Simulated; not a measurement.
Geometry optimisation: input, command and trajectory.

```yaml
crystal:
  lattice:
    - [5.4626651864, 0.0, 0.0]
    - [0.0, 5.4626651864, 0.0]
    - [0.0, 0.0, 5.4626651864]
  atoms:
    - { symbol: Zr, position: [0.0, 0.0, 0.0] }
    - { symbol: Zr, position: [0.5, 0.5, 0.5] }
    - { symbol: As, position: [0.0, 0.5, 0.25] }
    - { symbol: As, position: [0.0, 0.5, 0.75] }
    - { symbol: As, position: [0.25, 0.0, 0.5] }
    - { symbol: As, position: [0.75, 0.0, 0.5] }
    - { symbol: As, position: [0.5, 0.75, 0.0] }
    - { symbol: As, position: [0.5, 0.25, 0.0] }
basis:
  ecutwfc: 420
kpoints:
  mp_grid: { grid: [4, 4, 4] }
hamiltonian:
  xc: pbe
scf:
  occupations: { method: gaussian, width: 0.1 }
  lower_state_search: "off"
output:
  forces: true
  stress: true
  eigenvalues: true
relax:
  adjacent_minimum: "off"
  f_tol: 0.04
  max_steps: 70
  cell: { stress_tol: 0.4 }
```

```bash
dft run input.yaml --threads 1 --pin off --max-ram 2560MiB --backend cpu --events-out ev --progress --plain --runs-dir out
```

Method: DFT PBE, scalar-relativistic, plane waves, PAW.

Of 5 frames 5 are shown, positions in Å and forces in eV/Å; the SCF threshold varies from step to step. Steps run on the plane waves of an earlier cell, with a Pulay correction in the pressure. The basis is chosen afresh for the last frame, the zero of the energies, and at times for earlier ones too; energy and pressure step there, also at an unchanged geometry. The mark taken_back stands on steps that the optimiser undid.

```xyz
8
Lattice="5.4627 0.0000 0.0000 0.0000 5.4627 0.0000 0.0000 0.0000 5.4627" Properties=species:S:1:pos:R:3:forces:R:3 pbc="T T T" step=1 free_energy_over_end_meV_per_atom=23.79 pressure_GPa=-5.63
Zr    0.0000    0.0000    0.0000    0.0000    0.0000    0.0000
Zr    2.7313    2.7313    2.7313    0.0000    0.0000    0.0000
As    0.0000    2.7313    1.3657    0.0000    0.0000    0.0000
As    0.0000    2.7313    4.0970    0.0000    0.0000    0.0000
As    1.3657    0.0000    2.7313    0.0000    0.0000    0.0000
As    4.0970    0.0000    2.7313    0.0000    0.0000    0.0000
As    2.7313    4.0970    0.0000    0.0000    0.0000    0.0000
As    2.7313    1.3657    0.0000    0.0000    0.0000    0.0000
8
Lattice="5.2009 0.0000 0.0000 0.0000 5.2009 0.0000 0.0000 0.0000 5.2009" Properties=species:S:1:pos:R:3:forces:R:3 pbc="T T T" step=2 free_energy_over_end_meV_per_atom=41.73 pressure_GPa=9.52 taken_back
Zr    0.0000    0.0000    0.0000    0.0000    0.0000    0.0000
Zr    2.6005    2.6005    2.6005    0.0000    0.0000    0.0000
As    0.0000    2.6005    1.3002    0.0000    0.0000    0.0000
As    0.0000    2.6005    3.9007    0.0000    0.0000    0.0000
As    1.3002    0.0000    2.6005    0.0000    0.0000    0.0000
As    3.9007    0.0000    2.6005    0.0000    0.0000    0.0000
As    2.6005    3.9007    0.0000    0.0000    0.0000    0.0000
As    2.6005    1.3002    0.0000    0.0000    0.0000    0.0000
8
Lattice="5.3594 0.0000 0.0000 0.0000 5.3594 0.0000 0.0000 0.0000 5.3594" Properties=species:S:1:pos:R:3:forces:R:3 pbc="T T T" step=3 free_energy_over_end_meV_per_atom=0.19 pressure_GPa=-0.74
Zr    0.0000    0.0000    0.0000    0.0000    0.0000    0.0000
Zr    2.6797    2.6797    2.6797    0.0000    0.0000    0.0000
As    0.0000    2.6797    1.3398    0.0000    0.0000    0.0000
As    0.0000    2.6797    4.0195    0.0000    0.0000    0.0000
As    1.3398    0.0000    2.6797    0.0000    0.0000    0.0000
As    4.0195    0.0000    2.6797    0.0000    0.0000    0.0000
As    2.6797    4.0195    0.0000    0.0000    0.0000    0.0000
As    2.6797    1.3398    0.0000    0.0000    0.0000    0.0000
8
Lattice="5.3463 0.0000 0.0000 0.0000 5.3463 0.0000 0.0000 0.0000 5.3463" Properties=species:S:1:pos:R:3:forces:R:3 pbc="T T T" step=4 free_energy_over_end_meV_per_atom=-0.17 pressure_GPa=-0.03
Zr    0.0000    0.0000    0.0000    0.0000    0.0000    0.0000
Zr    2.6732    2.6732    2.6732    0.0000    0.0000    0.0000
As    0.0000    2.6732    1.3366    0.0000    0.0000    0.0000
As    0.0000    2.6732    4.0097    0.0000    0.0000    0.0000
As    1.3366    0.0000    2.6732    0.0000    0.0000    0.0000
As    4.0097    0.0000    2.6732    0.0000    0.0000    0.0000
As    2.6732    4.0097    0.0000    0.0000    0.0000    0.0000
As    2.6732    1.3366    0.0000    0.0000    0.0000    0.0000
8
Lattice="5.3463 0.0000 0.0000 0.0000 5.3463 0.0000 0.0000 0.0000 5.3463" Properties=species:S:1:pos:R:3:forces:R:3 pbc="T T T" step=5 free_energy_over_end_meV_per_atom=0.00 pressure_GPa=-0.03
Zr    0.0000    0.0000    0.0000    0.0000    0.0000    0.0000
Zr    2.6732    2.6732    2.6732    0.0000    0.0000    0.0000
As    0.0000    2.6732    1.3366    0.0000    0.0000    0.0000
As    0.0000    2.6732    4.0097    0.0000    0.0000    0.0000
As    1.3366    0.0000    2.6732    0.0000    0.0000    0.0000
As    4.0097    0.0000    2.6732    0.0000    0.0000    0.0000
As    2.6732    4.0097    0.0000    0.0000    0.0000    0.0000
As    2.6732    1.3366    0.0000    0.0000    0.0000    0.0000
```

The start puts this composition into another compound's structure type, which needn't suit it. At the end the space group is Pm-3n (tolerance 0.05 Å).

The run took 71 s on 1 thread of Intel(R) Xeon(R) Platinum 8259CL CPU @ 2.50GHz (Skylake/Cascade Lake) (shared host), peak memory 0.54 GiB.

The k mesh is coarse.